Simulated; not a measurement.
The calculation used an electronic-structure code, DFT PBE, scalar-relativistic, plane waves, PAW. All cells share a 420 eV cutoff and Γ-centred k meshes spaced at most about 0.3 Å⁻¹ (about 0.25 or finer for metals, 2π included). No spin polarisation.

Each guess is relaxed in cell and atoms at zero pressure, on a coarse mesh first where it starts far from rest and then on a converged one. The steps can't lower the symmetry of the start, but it can rise. Energies are static (0 K, no zero-point motion).

Two unrelaxed guesses for ScGa₂AsP₂:

A.

```cif
data_structure
_symmetry_space_group_name_H-M 'P4/mmm'
_symmetry_Int_Tables_number 123
_cell_length_a 4.0680
_cell_length_b 4.0680
_cell_length_c 7.2271
_cell_angle_alpha 90.000
_cell_angle_beta 90.000
_cell_angle_gamma 90.000
_cell_volume 119.60
loop_
_atom_site_label
_atom_site_type_symbol
_atom_site_symmetry_multiplicity
_atom_site_Wyckoff_symbol
_atom_site_fract_x
_atom_site_fract_y
_atom_site_fract_z
_atom_site_occupancy
Sc1 Sc 1 c 0.50000 0.50000 0.00000 1
Ga1 Ga 2 g 0.00000 0.00000 0.86340 1
P1 P 2 f 0.00000 0.50000 0.00000 1
As1 As 1 d 0.50000 0.50000 0.50000 1
```

B.

```cif
data_structure
_symmetry_space_group_name_H-M 'P4/mmm'
_symmetry_Int_Tables_number 123
_cell_length_a 4.3453
_cell_length_b 4.3453
_cell_length_c 5.5780
_cell_angle_alpha 90.000
_cell_angle_beta 90.000
_cell_angle_gamma 90.000
_cell_volume 105.32
loop_
_atom_site_label
_atom_site_type_symbol
_atom_site_symmetry_multiplicity
_atom_site_Wyckoff_symbol
_atom_site_fract_x
_atom_site_fract_y
_atom_site_fract_z
_atom_site_occupancy
Sc1 Sc 1 b 0.00000 0.00000 0.50000 1
Ga1 Ga 2 f 0.00000 0.50000 0.00000 1
P1 P 2 h 0.50000 0.50000 0.27880 1
As1 As 1 a 0.00000 0.00000 0.00000 1
```

Question: Which guess leads to the lower structure, and by how much?

Answer: A ends lower, by 27 meV/atom. A: P4/mmm at 19.9 Å³/atom → P4/mmm at 22.5 Å³/atom; B: P4/mmm at 17.6 Å³/atom → P4/mmm at 21.0 Å³/atom. Counting As or P atoms around Ga and Sc (for each partner element, those within 1.25 times its shortest distance or 1.15 times the sum of covalent radii, where it is the nearest in units of that sum or under 1.3; a plus sign parts groups by distance over the sum of covalent radii; the shortest distance is added where it exceeds 1.18 times the sum of covalent radii), the end of A has Sc 6, Ga 4 from 2.9 Å and the end of B has Sc 2, Ga 2+4. The end of B holds P–P pairs (shortest 2.20 Å); in the end of A the shortest P–P distance is 3.58 Å. End of A. Conventional cell: a = 5.060 Å, c = 5.266 Å. Sc has 4 P at 2.53 Å and 2 As at 2.63 Å; Ga has 2 Ga at 2.59–2.67 Å and 4 P at 2.86 Å; P has 2 Sc at 2.53 Å and 4 Ga at 2.86 Å; around As lie 2 Sc at 2.63 Å. End of B. Conventional cell: a = 4.951 Å, c = 5.150 Å. Around Sc lie 2 As at 2.58 Å; around Ga lie 2 As at 2.48 Å and 4 P at 2.88 Å; P is surrounded by 1 P at 2.20 Å and 4 Ga at 2.88 Å; As is surrounded by 4 Ga at 2.48 Å and 2 Sc at 2.58 Å.

Ends held by symmetry can be saddle points. Neither end is the lowest form computed: that has space group P-4m2 (No. 115) and lies 0.35 eV/atom below the better end. Even the lowest of the cells shown lies +0.04 eV/atom against the elements. For metals, differences of a few meV/atom aren't resolved. Some types were kept out of the candidates beforehand, so the set may lack a known form.
